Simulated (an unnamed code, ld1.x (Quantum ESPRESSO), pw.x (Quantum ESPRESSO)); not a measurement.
## Equation-of-state test of one RRKJ potential (hafnium (Hf))

hafnium (Hf), norm-conserving RRKJ (Kleinman–Bylander form), made with ld1.x (Quantum ESPRESSO) 7.5 (PBE, scalar-relativistic). Core [Xe] 4f14, reference 5d2 6s2 6p0. Waves: 6p (bound, empty): rc 3.00 bohr; 5d (bound): rc 4.16 bohr; 6s (bound): rc 2.45 bohr. Local part: the s channel. Core correction: none.

Crystal test: sc Hf in pw.x 7.5, no spin, 11³ k-points, Fermi–Dirac smearing 0.01 Ry, cutoffs 35/140 Ry. The reference is all-electron LAPW (unnamed code) with the same functional, mesh and smearing; V0 and B0 come from Birch–Murnaghan fits to the pressures at five volumes. Errors are pseudo minus all-electron; Δ is the rms difference of the E(V) curves that follow from these fits, minima aligned, over ±6 % about the mean V0. Mesh and smearing are coarse, so the numbers serve the comparison and aren't converged zero-temperature values; the lattice is a test structure that the element need not adopt.

```
V (Å³/atom)  P all-electron (GPa)  P pseudo (GPa)
     23.742                  3.69           -2.51
     24.367                  1.59           -3.11
     24.992                 -0.29           -3.74
     25.617                 -1.98           -4.37
     26.242                 -3.49           -5.01
```

All-electron: a0 = 2.920 Å (V0 = 24.89 Å³/atom), B0 = 72.2 GPa.

Pseudopotential: mean pressure error (GPa): -3.65. The pressure does not cross zero within the volumes sampled, so no fit is given. The largest radius (4.16 bohr) exceeds half the bond length (2.76 bohr), so the spheres overlap, which is one possible source of error among others. This is a poor potential for the solid.

Q: At the middle volume, how do free energy and pressure move when the wave cutoff is lowered (ecutrho kept at four times it)?

A:

```json
{"cutoff (Ry)": "16", "shift of F (meV/atom)": "+10.2", "shift of P (GPa)": "+0.01"}
{"cutoff (Ry)": "21", "shift of F (meV/atom)": "+6.6", "shift of P (GPa)": "-0.10"}
{"cutoff (Ry)": "28", "shift of F (meV/atom)": "+0.5", "shift of P (GPa)": "-0.02"}
```

The run at the middle volume (56 k-points, 6 iterations) took about 3 s on one core of a shared host (Neoverse-V1, 32 threads, 247 GiB, load 21).
